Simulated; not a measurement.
**In₄BiN₃ (ordering on zincblende) by several functionals**

All numbers come from a PAW code. All values are calculated for a non-magnetic cell, which may be hypothetical.

The cell is an ordered 8-atom cell of In₄BiN₃ on the zincblende lattice (P-43m); cell and atoms were relaxed with r2SCAN. It is cubic, P-43m (No. 215); conventional cell a = 5.432 Å, 20.03 Å³ an atom. N is surrounded by 4 In at 2.26 Å; In is surrounded by 3 N at 2.26 Å and 1 Bi at 2.68 Å; Bi is surrounded by 4 In at 2.68 Å.

```
CELL_PARAMETERS angstrom
5.43181 0.00000 0.00000
0.00000 5.43181 0.00000
0.00000 0.00000 5.43181
ATOMIC_POSITIONS crystal
N 0.50000 0.00000 0.00000
In 0.21486 0.78514 0.78514
N 0.00000 0.50000 0.00000
In 0.78514 0.21486 0.78514
N 0.00000 0.00000 0.50000
In 0.78514 0.78514 0.21486
Bi 0.50000 0.50000 0.50000
In 0.21486 0.21486 0.21486
```

Relaxed lattice by functional, symmetry kept:
```tsv
functional	k mesh	a (Å)	volume (Å³/atom)
PBE	4×4×4	5.496	20.75
r2SCAN	4×4×4	5.432	20.03
```

Gaps on the r2SCAN cell, each the least over its mesh and the special points:
```json
{"level": "PBE", "k mesh": "6×6×6", "gap (eV)": "none (overlap 0.33)", "kind": "–", "edges": "–", "least direct gap (eV)": "–"}
{"level": "PBE+SOC", "k mesh": "6×6×6", "gap (eV)": "none (overlap 0.33)", "kind": "–", "edges": "–", "least direct gap (eV)": "–"}
{"level": "r2SCAN", "k mesh": "6×6×6", "gap (eV)": "none (overlap 0.28)", "kind": "–", "edges": "–", "least direct gap (eV)": "–"}
```
All runs use a smearing of 0.02 eV.
Wave cutoffs: 420 eV, 500 eV (r2SCAN).
Points off the special ones are mesh points or PBE's searched band edges, reused at the other levels.

With r2SCAN the bands overlap by 0.28 eV (counted from 1, band 41 peaks at Γ and band 42 bottoms out at Γ–X (0.50 of the way from Γ)): no gap. With PBE+SOC the bands overlap by 0.33 eV (counted from 1, band 82 peaks at Γ and band 83 bottoms out at Γ–X (0.50 of the way from Γ)): no gap.

No level opens a gap, but no hybrid is among them, and semilocal functionals can close a real gap.

Only the levels marked +SOC include spin-orbit coupling.

Overlapping bands make a metal at that level, for which these meshes are coarse; small forces, stresses and energy differences are uncertain. A small overlap in a semilocal functional can be an artefact that a hybrid or GW lifts.

Run times: 5 timed runs behind this (inputs of 8 atoms) took 4.4 to 34 s of wall time each (median 14 s), on 2 threads of AMD EPYC 7R13 (Zen 3), plus one NVIDIA H100 GPU for one of the runs. Of these: r2SCAN single point, 13 s on 2 threads; PBE band structure, 14 s on 2 threads; PBE relaxation, 20 s on 2 threads; r2SCAN relaxation, 34 s on 2 threads. Launch command of the longest: `dft run input.yaml --threads 2 --pin off --max-ram 20275MiB --backend cpu --events-out ev --progress --plain --runs-dir out`. Each time covers all that its run computed. The hosts were shared, so the times are rough. The program was a development build.
